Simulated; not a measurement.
FeP: Fe-57 Mössbauer parameters

Cell: a COD entry, its atoms then relaxed with PBE in this cell.

```
Fe P
1.0
     5.18700    0.00000    0.00000
     0.00000    3.09300    0.00000
     0.00000    0.00000    5.79300
Fe P
4 4
Direct
  0.00119 0.75000 0.20190
  0.99881 0.25000 0.79810
  0.49881 0.25000 0.70190
  0.50119 0.75000 0.29810
  0.80812 0.75000 0.56833
  0.19188 0.25000 0.43167
  0.69188 0.25000 0.06833
  0.30812 0.75000 0.93167
```

Atom numbers follow the list; atoms alike are taken as one site, whose name carries the number of the first.

Method: Kohn–Sham DFT, PBE, plane waves and PAW, scalar-relativistic, collinear spin, 420 eV cutoff, Γ-centred 9×15×8 k-points, Fermi–Dirac smearing 0.05 eV. Start moments as typed (μB): 5 -5 5 -5 0 0 0 0 by atom. The program fits them to the shells of the files, so those used differ somewhat.

Isomer shifts (against α-Fe) follow from the electron density at the nucleus, δ = α(ρ − ρ₀), with α = -0.366 mm s⁻¹ a₀³ and ρ₀ = 14904.00 a₀⁻³ from a line fitted to 10 measured compounds at this level of theory (rms miss 0.11 mm/s). ΔE_Q = ½eQV_zz(1 + η²/3)^½ with Q = 0.160 b for the 14.4 keV state. B_c is the Fermi-contact field along the atom's own moment; orbital and dipolar fields are not included.

**Question.** What would the Fe-57 spectrum's parameters be?

**Answer.** 

```
site       atoms         first shell  ρ − ρ₀ (a₀⁻³)  δ (mm/s)  ΔE_Q (mm/s)     η  |m| (μB)  B_c (T)
  Fe  1, 2, 3, 4  6 P at 2.23–2.36 Å          -0.92      0.34         0.69  0.79      0.70     -0.6
```



At this cell the principal stresses reach 5 GPa in size with PBE, which can matter for small gradients. With no gap above 0.1 eV, as in a metal, the gradients converge slowly in k; expect changes of a tenth or more on a denser mesh. With these PAW files V_zz is typically within 2 to 3 % of all-electron values, but misses above 10 % occur on Fe. Semilocal functionals make gaps too small and can close them, so the real compound need not be a metal. The run lost most of its start moments on Fe; a state with other moments may lie lower. The magnetic order is the one that the run reached from its start moments, not necessarily the measured one (the real compound may not order at all). Semilocal functionals underestimate the core's spin polarisation, so contact fields of ionic iron come out too small in magnitude. On Fe B_c is a small difference of large parts, and can be wrong severalfold and even in sign.

Cost: the run behind this (8 atoms in its input) took 2.1 min of wall time on 4 threads of AMD EPYC 7R43 (Zen 3), with a peak memory of 1.9 GiB. Command: `dft run input.yaml --threads 4 --pin off --max-ram 10240MiB --backend cpu --events-out ev --progress --plain --runs-dir out`. The host was shared, so the time is rough. The program was a development build.
